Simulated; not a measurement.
# Ir4W under compression: one row to predict

The cell was found from a structure generator's guess, not taken from experiment.

Theory: DFT PBE, scalar-relativistic, plane waves, PAW. Plane waves to 420 eV, a 6×6×12 mesh through Γ for the 5-atom cell and 0.10 eV Gaussian smearing; no spin polarisation.

```
CELL_PARAMETERS angstrom
5.64326 0.00000 0.00000
0.00000 5.64326 0.00000
0.00000 0.00000 2.74674
ATOMIC_POSITIONS crystal
Ir 0.28210 0.28210 0.50000
Ir 0.71790 0.71790 0.50000
Ir 0.71790 0.28210 0.50000
Ir 0.28210 0.71790 0.50000
W 0.00000 0.00000 0.00000
```

The cell was set to several volumes, with shape and atoms relaxed at each where symmetry leaves them free. Pressure is positive in compression, and energies count from the lowest row. No row has a gap on its mesh.

| row | V (Å³/atom) | P (GPa) | ΔE (meV/atom) |
| --- | --- | --- | --- |
| 1 | 15.395 | 43.73 | 252.8 |
| 2 | 15.920 | ? | ? |
| 3 | 16.445 | 18.08 | 55.4 |
| 4 | 16.970 | 8.24 | 12.9 |
| 5 | 17.495 | -0.03 | 0.0 |
| 6 | 18.020 | -6.97 | 11.9 |
| 7 | 18.544 | -12.78 | 44.7 |
| 8 | 19.244 | -19.06 | 114.9 |

Task: Find B = −V·ΔP/ΔV from rows 4 and 6 and from rows 1 and 3, and from the two its slope B′ and its value B0 at zero pressure.

Result: Rows 4 and 6 give −(16.970 + 18.020)/2 × (-6.97 − (8.24))/(18.020 − 16.970) = 253.4 GPa at a mean pressure of 0.64 GPa. Rows 1 and 3 give −(15.395 + 16.445)/2 × (18.08 − (43.73))/(16.445 − 15.395) = 388.9 GPa at a mean pressure of 30.90 GPa. So B′ = (388.9 − 253.4)/(30.90 − (0.64)) = 4.48 and B0 = 253.4 − 4.48 × (0.64) = 250.5 GPa. A third-order Birch–Murnaghan fit to all the energies gives B0 = 252.0 GPa and B′ = 4.8.

Task: Estimate the pressure and energy of row 2.

Result: From row 5, V0 = 17.495 × (1 + (-0.03)/250.5) = 17.493 Å³/atom. Murnaghan's form P = (B0/B′)·[(V0/V)^B′ − 1] gives (250.5/4.48) × [(17.493/15.920)^4.48 − 1] = 29.37 GPa; the computed pressure is 29.80 GPa, so the estimate is off by -0.43 GPa. The work of compression from row 3, with the mean of the two pressures, gives ΔE = 55.4 + (29.37 + 18.08)/2 × (16.445 − 15.920)/160.2 × 1000 = 133.2 meV/atom (1 eV/Å³ = 160.2 GPa); the computed value is 133.2 meV/atom.

These runs have no spin–orbit coupling, which can matter for Ir and W. All volumes keep the k mesh of the relaxed cell. A later test with randomly moved atoms came back to the same energy, though modes that don't fit the test's cell weren't probed.

Wall time of the runs with 5 atoms in the input, where recorded: PBE cell relaxation (2 runs), 16 to 61 s each; PBE fixed-volume relaxation (7 runs), 46 to 58 s each. They ran on one thread of Intel Xeon Platinum 8375C (Ice Lake). Launch command: `dft run input.yaml --threads 1 --pin off --max-ram 2560MiB --backend cpu --events-out ev --progress --plain --runs-dir out`. Each time covers all that its run computed. The hosts were shared with other jobs. The program was a development build.
